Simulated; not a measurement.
Input

```yaml
crystal:
  lattice:
    - [14.0, 0.0, 0.0]
    - [0.0, 14.4, 0.0]
    - [0.0, 0.0, 14.8]
  atoms:
    - { symbol: Bi, position: [0.5, 0.5, 0.5], spin: 1.0 }
  symmetry: { detect: false, time_reversal: true }
hamiltonian:
  xc: r2scan
  pseudopotentials:
    kind: paw
    paw:
      Bi: "pseudopotentials/Bi.paw"
basis:
  ecutwfc: 500
  fft_grid_basis: typed
kpoints:
  mp_grid: { grid: [1, 1, 1], shift: [0, 0, 0] }
magnetization:
  spin_polarized: true
scf:
  occupations: { method: fermi_dirac, width: 0.01 }
output:
  write_density: true
  write_potential: true
  elf: true
  volumetric_format: npy
```

and its output:

```
Engine: dft, aarch64-unknown-linux-gnu
Pseudopotentials: kind: paw
Pseudopotential: Bi, paw, valence charge 15, recommended cutoff 500 eV (meta_gga) 
Functional definition: r2SCAN
  parameter k0 = 0.174
  parameter k1 = 0.065
  parameter a1 = 4.9479
  exchange = r2scan_x(k0 = k0, k1 = k1, a1 = a1)
  correlation = r2scan_c
Crystal: 1 atoms, lattice volume = 2983.680 Å³
Basis set: ecut = 500 eV, 75747 PW (Γ), exchange–correlation on 432×432×432 points (64 copies of the dense FFT grid, shifted against one another)
Bands: 12, of which v1, the nominal top of the filled ones, is band 8 counted from 1 (7 counted from 0)
Symmetry: 1 space group operations
k-points: 1
Non-local potential: Bi, projectors of the file, l = 0: 2, l = 1: 2, l = 2: 2, l = 3: 2
PAW form: soft (Blöchl's): semilocal exchange-correlation on the pseudo side does not see the compensation charge
PAW frozen core: Bi, regenerated for the run's functional (the file was generated under x = pbe(κ = 0.804, μ = 0.2195149727645171), c = pbe(β = 0.06672455060314922))
PAW one-centre angular grid: Bi, 590 points (default); XC on 160 Gauss nodes
Initial density: superposition of atomic densities (neutral atoms: chi_scale 0, normalization atom)
Starting moments: Σ|m| = 1 μB on 1 of 1 site
Initial wavefunctions: pseudopotential atomic-orbital guess
Functional: x = r2scan, c = r2scan; τ floored in thin density (d = 2e-4 eV/Å³)
iter 1 solved again at ethr=2.39e-5 eV; its pass at ethr=3.10e-3 eV (dr2=3.59e-3 eV) is discarded
SCF iter   1: F=—  HF=-12407.127754 eV  |F-HF|=—  |Δ(HF+E_count)|=         —  Δρ=4.49e-3 (↑4.35e-3 ↓4.49e-3)  dr2=4.26e-3  dr2_τ=2.40e-3  dr2_m=5.34e-1  M=3.000 μB ∫|m|=3.000 μB  β_m=1.00  ethr=2.39e-5  ⟨swp⟩=4.5  Hψ=229  notcnv=0  defer=2
spin=Collinear: Resta preconditioning applied to the charge; magnetization (m = ρ↑ − ρ↓) channel mixes plain (no charge-response kernel on spin).
SCF iter   2: F=—  HF=-12408.704860 eV  |F-HF|=—  |Δ(HF+E_count)|=    1.58e0  Δρ=5.64e-4 (↑4.76e-4 ↓5.64e-4)  dr2=8.46e-3  dr2_τ=1.75e-4  dr2_m=6.95e-3  M=3.000 μB ∫|m|=3.001 μB  β_m=1.00  ethr=2.39e-5  ⟨swp⟩=10.5  Hψ=104  notcnv=0  κ⁻¹=1.0e0(r=1)
SCF iter   3: F=—  HF=-12408.720568 eV  |F-HF|=—  |Δ(HF+E_count)|=   1.57e-2  Δρ=2.48e-4 (↑2.48e-4 ↓1.77e-4)  dr2=1.79e-2  dr2_τ=1.78e-5  dr2_m=1.97e-4  M=3.000 μB ∫|m|=3.001 μB  β_m=1.00  ethr=2.39e-5  ⟨swp⟩=7.0  Hψ=77  notcnv=0  defer=2  κ⁻¹=1.5e-1(r=2)
SCF iter   4: F=—  HF=-12408.742520 eV  |F-HF|=—  |Δ(HF+E_count)|=   2.20e-2  Δρ=8.71e-5 (↑8.71e-5 ↓6.77e-5)  dr2=2.60e-3  dr2_τ=4.75e-6  dr2_m=2.68e-5  M=3.000 μB ∫|m|=3.001 μB  β_m=1.00  ethr=2.39e-5  ⟨swp⟩=6.5  Hψ=63  notcnv=0  defer=2  κ⁻¹=4.1e-4(r=3)
SCF iter   5: F=—  HF=-12408.758818 eV  |F-HF|=—  |Δ(HF+E_count)|=   1.63e-2  Δρ=4.53e-5 (↑3.36e-5 ↓4.53e-5)  dr2=4.57e-4  dr2_τ=1.26e-6  dr2_m=1.27e-5  M=3.000 μB ∫|m|=3.001 μB  β_m=1.00  ethr=1.73e-5  ⟨swp⟩=6.5  Hψ=60  notcnv=0  defer=2  κ⁻¹=8.2e-5(r=4)
...
SCF 1 converged in 14 iterations: F = -12408.773574 eV  dr2 = 3.74e-11
iteration 14: the least curvature of the free energy that was read at this close is 0.698 (0.935 in the run's own bands): not negative
WARN: The output density's exchange-correlation potential varies sharply where the density is thin. Do not read a vacuum level from v_tot or v_xc, or from such a field of the output density. On a cell that repeats whose density bears no net charge and no dipole along the vacuum's axis use v_es (v_loc + v_h of the components); under efield.dipole_correction with no amplitude use v_es + v_field, which holds any external_charges[].barrier, or the levels of the report's work_function block, which leave it out; under a non-zero efield.amplitude the vacuum is tilted and has no level; on a cell that repeats and bears such a dipole with no correction it is tilted too, and efield.dipole_correction with no amplitude gives each side of its ramp a level where efield: is served; in a cell that repeats whose density bears a net charge (total_charge, or a fill off its count) it is curved and has none; of a slab under crystal.periodic whose density bears no net charge use v_es, which has a level on each side, short of where the two are joined; of another it falls or rises all the way out and has none; of a slab beside external_charges read slab_vacuum_level instead, which it has where they leave it neutral. The grid or the basis barely resolves most such structure, and the values can differ between equally converged runs; as a rule a tighter scf.convergence.dr2_threshold does not remove it. Where the density itself ripples (under the LDA too) a higher basis.ecutwfc lessens it. The files hold the spikes' plane waves up to the density's cutoff. Files: v_tot_of_output_density and the like, and their columns of v_z.tsv (output.write_potential); v_xc_of_output_density and the like, and their columns of v_comp_z.tsv (output.write_potential_components). Measured: with its Gaussian average of σ = 0.25 Å subtracted twice, the exchange-correlation potential is over 0.1 eV at 158415 of the grid points where the equally averaged density (valence and model cores) is under 1e-3 e/Å³, and 8.37 eV at the most among them, at an averaged density of 9.5e-4 e/Å³. The input density's (outcome.potential() and, of a run that writes arrays, v_tot and v_xc) is over 0.1 eV, so measured, at 391406 points of its own thin density, 11.6 eV at the most. See output.write_potential in the manual, Limitations
this state was not tested for a lower state beside it, because the mixer in use, unlike msr1, does not test its closes by its own steps (another_mixer; see scf.mixing.algorithm and scf.lower_state_search)
SCF converged after 14 iterations
Magnetization: 3.0000 μB (9.0000 up, 6.0000 down)
Absolute magnetization: 3.0305 μB (∫|ρ↑−ρ↓|, with the PAW one-centre terms)
Spin contamination: 0.0041 ħ² per cell (⟨S²⟩ above its minimum at these occupations)
Per-site moments (μB) at R_I (Å): [(2.999970269909252, 5.775)]
Free energy (F): -12408.773574 eV
Harris-Foulkes:  -12408.773573 eV  (|F-HF|=4.39e-7)
Internal energy: -12408.773574 eV  (E = F + TS)
E sigma→0 (E₀):  -12408.773574 eV
Fermi energy:    -3.883218 eV
--- Per-component energies (eV) ---
  E_band       = -318.823711
  E_kinetic    = 301.035882
  E_local      = -3507.270068  (includes V_loc(G=0)·N_el)
  E_nonlocal   = 560.188396
  E_hartree    = 1383.293494
  E_xc         = -139.355637
  E_vxc        = -156.109534  (∫ρ·V_xc dr)
  E_paw        = -10688.521111  (= ΣΔE_a)
  E_vpaw       = -295.599410  (= ΣTr[D̂ρ^β])
  E_aug_tail   = -0.000272  (compensation charges beyond the density's cutoff)
  E_vtau       = 12.344162  (kinetic-family band-sum trace: ∫τ·v_τ [+ j·A + Jᵃ·Aᵃ] dr)
  E_ewald      = -319.019804
  E_core_change = 0.875547  (= ΣΔE_core)
  E_smearing   = -0.000000  (= −TS)
  E_closure    = -0.000000  (closes the sum)
  Σ components = -12408.773574   (vs F -12408.773574, Δ=0.00e0)
--- Band table (eV) ---
  k-point 0 ↑: bands = ["-27.5338", "-27.5338", "-27.5338", "-27.5338", "-27.5338", "-15.4557", "-5.3690", "-5.3690", "-5.3690", "-0.1507", "0.5434", "0.7590"]
  k-point 0 ↓: bands = ["-27.2729", "-27.2729", "-27.2729", "-27.2729", "-27.2729", "-13.2272", "-2.3974", "-2.3974", "-2.3974", "0.2073", "0.8661", "0.9007"]
```

Command:

```sh
dft run input.yaml --threads 4 --pin off --max-ram 8192MiB --backend cpu --events-out ev --progress --plain --runs-dir out
```

On 4 threads of Arm Neoverse V2 (shared host) this took about 580 s of wall time and 2300 s of CPU time, with 5.6 GiB at the peak.
